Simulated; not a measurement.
Input

```yaml
crystal:
  lattice:
    - [0.0, 1.8751174252, 1.8751174252]
    - [1.8751174252, 0.0, 1.8751174252]
    - [1.8751174252, 1.8751174252, 0.0]
  atoms:
    - { symbol: Rh, position: [0.0, 0.0, 0.0] }
hamiltonian:
  xc: r2scan
  pseudopotentials:
    kind: paw
    paw:
      Rh: "pseudopotentials/Rh.paw"
basis:
  ecutwfc: 500
  fft_grid_basis: typed
kpoints:
  mp_grid: { grid: [23, 23, 23], shift: [0, 0, 0] }
magnetization:
  spin_polarized: false
scf:
  occupations: { method: fermi_dirac, width: 0.1 }
output:
  stress: true
```

and its output:

```
Engine: dft, x86_64-unknown-linux-gnu
Pseudopotentials: kind: paw
Pseudopotential: Rh, paw, valence charge 17, recommended cutoff 500 eV (meta_gga) 
Functional definition: r2SCAN
  parameter k0 = 0.174
  parameter k1 = 0.065
  parameter a1 = 4.9479
  exchange = r2scan_x(k0 = k0, k1 = k1, a1 = a1)
  correlation = r2scan_c
Crystal: 1 atoms, lattice volume = 13.186 Å³
Basis set: ecut = 500 eV, 331 PW (Γ), exchange–correlation on 80×80×80 points (64 copies of the dense FFT grid, shifted against one another)
Bands: 13, of which v1, the nominal top of the filled ones, is band 9 counted from 1 (8 counted from 0)
Symmetry: 48 space group operations
Space group: Fm-3m (ITA 225), of the structure as read, at distance tolerance 2.4e-5 Å
k-points: 364 of 12167
Non-local potential: Rh, projectors of the file, l = 0: 3, l = 1: 2, l = 2: 2, l = 3: 1
PAW form: soft (Blöchl's): semilocal exchange-correlation on the pseudo side does not see the compensation charge
PAW frozen core: Rh, regenerated for the run's functional (the file was generated under x = pbe(κ = 0.804, μ = 0.2195149727645171), c = pbe(β = 0.06672455060314922))
PAW one-centre angular grid: Rh, 590 points (default); XC on 160 Gauss nodes
Initial density: superposition of atomic densities (neutral atoms: chi_scale 0, normalization atom), corrected by the library's trained network
Initial wavefunctions: pseudopotential atomic-orbital guess
Functional: x = r2scan, c = r2scan; τ floored in thin density (d = 2e-4 eV/Å³)
SCF iter   1: F=—  HF=-6415.260389 eV  |F-HF|=—  |Δ(HF+E_count)|=         —  Δρ=1.04e-2  dr2=4.05e-3  dr2_τ=1.14e-2  ethr=1.77e-3  ⟨swp⟩=5.3  Hψ=27000  notcnv=0
SCF iter   2: F=—  HF=-6415.272794 eV  |F-HF|=—  |Δ(HF+E_count)|=   1.24e-2  Δρ=5.60e-3  dr2=1.30e-3  dr2_τ=2.03e-4  ethr=2.38e-5  ⟨swp⟩=2.0  Hψ=10819  notcnv=0
SCF iter   3: F=—  HF=-6415.273087 eV  |F-HF|=—  |Δ(HF+E_count)|=   2.93e-4  Δρ=1.01e-3  dr2=1.26e-4  dr2_τ=1.19e-5  ethr=7.66e-6  ⟨swp⟩=2.5  Hψ=7135  notcnv=0
SCF iter   4: F=—  HF=-6415.273080 eV  |F-HF|=—  |Δ(HF+E_count)|=   7.25e-6  Δρ=2.72e-4  dr2=3.88e-6  dr2_τ=2.71e-6  ethr=7.41e-7  ⟨swp⟩=2.3  Hψ=6724  notcnv=0
SCF iter   5: F=—  HF=-6415.273084 eV  |F-HF|=—  |Δ(HF+E_count)|=   3.92e-6  Δρ=9.21e-5  dr2=6.36e-7  dr2_τ=1.00e-7  ethr=2.28e-8  ⟨swp⟩=2.9  Hψ=8493  notcnv=0
SCF iter   6: F=-6415.273085 eV  HF=-6415.273085 eV  |F-HF|=2.70e-9  |Δ(HF+E_count)|=   1.09e-6  Δρ=9.45e-6  dr2=2.93e-9  dr2_τ=4.98e-9  ethr=5.88e-10  ⟨swp⟩=3.0  Hψ=18683  notcnv=0
SCF 1 converged in 6 iterations: F = -6415.273085 eV  dr2 = 2.93e-9
SCF converged after 6 iterations
Free energy (F): -6415.273085 eV
Harris-Foulkes:  -6415.273085 eV  (|F-HF|=2.70e-9)
Internal energy: -6415.234042 eV  (E = F + TS)
E sigma→0 (E₀):  -6415.253563 eV
Entropy (-TS):   -0.039043 eV (-39.043 meV/atom)
Fermi energy:    23.427467 eV
--- Per-component energies (eV) ---
  E_band       = -84.368548
  E_kinetic    = 574.760219
  E_local      = -1512.997425  (includes V_loc(G=0)·N_el)
  E_nonlocal   = 355.395747
  E_hartree    = 533.522089
  E_xc         = -217.422990
  E_vxc        = -315.039026  (∫ρ·V_xc dr)
  E_paw        = -3604.295953  (= ΣΔE_a)
  E_vpaw       = -274.827841  (= ΣTr[D̂ρ^β])
  E_aug_tail   = 0.000554  (compensation charges beyond the density's cutoff)
  E_vtau       = 21.295816  (kinetic-family band-sum trace: ∫τ·v_τ [+ j·A + Jᵃ·Aᵃ] dr)
  E_ewald      = -2543.826323
  E_core_change = -0.369959  (= ΣΔE_core)
  E_smearing   = -0.039043  (= −TS)
  E_closure    = 0.000000  (closes the sum)
  Σ components = -6415.273085   (vs F -6415.273085, Δ=0.00e0)
--- Stress (GPa, compression-positive) ---
       12.673551       0.000000      -0.000000
        0.000000      12.673551      -0.000000
        0.000000       0.000000      12.673551
  P = ⅓ Tr σ = 12.6736 GPa (126.736 kbar)
```

The r2SCAN equation of state behind this needed 7.2 s of wall time on one thread (processor not recorded). The program was a development build.
